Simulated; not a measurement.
An input:

```yaml
crystal:
  lattice:
    - [2.9048939208, 0.0, 0.0]
    - [0.0, 2.9048939208, 0.0]
    - [0.0, 0.0, 2.9048939208]
  atoms:
    - { symbol: Zr, position: [0.0, 0.0, 0.0] }
hamiltonian:
  xc: r2scan
  pseudopotentials:
    kind: paw
    paw:
      Zr: "pseudopotentials/Zr.paw"
basis:
  ecutwfc: 500
  fft_grid_basis: typed
kpoints:
  mp_grid: { grid: [18, 18, 18], shift: [0, 0, 0] }
magnetization:
  spin_polarized: false
scf:
  occupations: { method: fermi_dirac, width: 0.1 }
output:
  write_density: true
  write_potential: true
  elf: true
  volumetric_format: npy
```

Terminal output

```
Engine: dft, x86_64-unknown-linux-gnu
Pseudopotentials: kind: paw
Pseudopotential: Zr, paw, valence charge 12, recommended cutoff 500 eV (meta_gga) 
Functional definition: r2SCAN
  parameter k0 = 0.174
  parameter k1 = 0.065
  parameter a1 = 4.9479
  exchange = r2scan_x(k0 = k0, k1 = k1, a1 = a1)
  correlation = r2scan_c
Crystal: 1 atoms, lattice volume = 24.513 Å³
Basis set: ecut = 500 eV, 619 PW (Γ), exchange–correlation on 96×96×96 points (64 copies of the dense FFT grid, shifted against one another)
Bands: 10, of which v1, the nominal top of the filled ones, is band 6 counted from 1 (5 counted from 0)
Symmetry: 48 space group operations
Space group: Pm-3m (ITA 221), of the structure as read, at distance tolerance 2.9e-5 Å
k-points: 220 of 5832
Non-local potential: Zr, projectors of the file, l = 0: 3, l = 1: 2, l = 2: 2, l = 3: 2
PAW form: soft (Blöchl's): semilocal exchange-correlation on the pseudo side does not see the compensation charge
PAW frozen core: Zr, regenerated for the run's functional (the file was generated under x = pbe(κ = 0.804, μ = 0.2195149727645171), c = pbe(β = 0.06672455060314922))
PAW one-centre angular grid: Zr, 590 points (default); XC on 160 Gauss nodes
Initial density: superposition of atomic densities (neutral atoms: chi_scale 0, normalization atom), corrected by the library's trained network
Initial wavefunctions: pseudopotential atomic-orbital guess
Functional: x = r2scan, c = r2scan; τ floored in thin density (d = 2e-4 eV/Å³)
SCF iter   1: F=—  HF=-4194.054828 eV  |F-HF|=—  |Δ(HF+E_count)|=         —  Δρ=5.98e-3  dr2=2.78e-3  dr2_τ=7.55e-3  ethr=1.77e-3  ⟨swp⟩=5.0  Hψ=12775  notcnv=0
SCF iter   2: F=—  HF=-4194.090923 eV  |F-HF|=—  |Δ(HF+E_count)|=   3.61e-2  Δρ=3.85e-3  dr2=1.07e-3  dr2_τ=9.70e-5  ethr=2.31e-5  ⟨swp⟩=2.0  Hψ=6160  notcnv=0
SCF iter   3: F=—  HF=-4194.092366 eV  |F-HF|=—  |Δ(HF+E_count)|=   1.44e-3  Δρ=6.82e-4  dr2=1.06e-4  dr2_τ=2.70e-5  ethr=8.89e-6  ⟨swp⟩=2.4  Hψ=3134  notcnv=0
SCF iter   4: F=—  HF=-4194.092353 eV  |F-HF|=—  |Δ(HF+E_count)|=   1.30e-5  Δρ=2.20e-4  dr2=4.78e-6  dr2_τ=4.71e-7  ethr=8.83e-7  ⟨swp⟩=2.6  Hψ=3678  notcnv=0
SCF iter   5: F=—  HF=-4194.092364 eV  |F-HF|=—  |Δ(HF+E_count)|=   1.08e-5  Δρ=7.57e-5  dr2=6.50e-7  dr2_τ=4.14e-8  ethr=3.99e-8  ⟨swp⟩=3.0  Hψ=3717  notcnv=0
SCF iter   6: F=-4194.092365 eV  HF=-4194.092365 eV  |F-HF|=5.68e-9  |Δ(HF+E_count)|=   1.14e-6  Δρ=6.06e-6  dr2=6.02e-9  dr2_τ=5.72e-10  ethr=8.33e-10  ⟨swp⟩=4.0  Hψ=8895  notcnv=0
SCF 1 converged in 6 iterations: F = -4194.092365 eV  dr2 = 6.02e-9
SCF converged after 6 iterations
Free energy (F): -4194.092365 eV
Harris-Foulkes:  -4194.092365 eV  (|F-HF|=5.68e-9)
Internal energy: -4194.037128 eV  (E = F + TS)
E sigma→0 (E₀):  -4194.064747 eV
Entropy (-TS):   -0.055237 eV (-55.237 meV/atom)
Fermi energy:    12.907301 eV
--- Per-component energies (eV) ---
  E_band       = -116.534100
  E_kinetic    = 332.876375
  E_local      = -687.251752  (includes V_loc(G=0)·N_el)
  E_nonlocal   = 81.921817
  E_hartree    = 217.696430
  E_xc         = -154.806026
  E_vxc        = -210.236777  (∫ρ·V_xc dr)
  E_paw        = -2971.660352  (= ΣΔE_a)
  E_vpaw       = -81.899521  (= ΣTr[D̂ρ^β])
  E_aug_tail   = 0.000010  (compensation charges beyond the density's cutoff)
  E_vtau       = 12.664620  (kinetic-family band-sum trace: ∫τ·v_τ [+ j·A + Jᵃ·Aᵃ] dr)
  E_ewald      = -1012.648890
  E_core_change = -0.164742  (= ΣΔE_core)
  E_smearing   = -0.055237  (= −TS)
  E_closure    = 0.000000  (closes the sum)
  Σ components = -4194.092365   (vs F -4194.092365, Δ=0.00e0)
--- Band table (eV; the first three rows and the last of 220) ---
  k-point 0: bands = ["-37.4122", "-14.1065", "-14.1065", "-14.1065", "7.5395", "11.0729", "11.0729", "18.8853", "18.8853", "18.8853"]
  k-point 1: bands = ["-37.4075", "-14.1494", "-14.1030", "-14.1030", "7.6228", "11.0966", "11.1597", "18.7398", "18.7398", "18.8945"]
  k-point 2: bands = ["-37.3938", "-14.2714", "-14.0928", "-14.0928", "7.8617", "11.1658", "11.4146", "18.3544", "18.3544", "18.9214"]
  k-point 219: bands = ["-36.9501", "-15.0442", "-15.0442", "-15.0442", "11.3976", "11.3976", "11.3976", "19.6381", "20.9629", "20.9629"]
```

Launched by

```sh
dft run input.yaml --threads 1 --pin off --max-ram 3584MiB --backend cpu --events-out ev --progress --plain --runs-dir out
```

On 1 thread of Intel(R) Xeon(R) Platinum 8259CL CPU @ 2.50GHz (Skylake/Cascade Lake) (shared host) this took about 8.7 s of wall time and 8.7 s of CPU time.
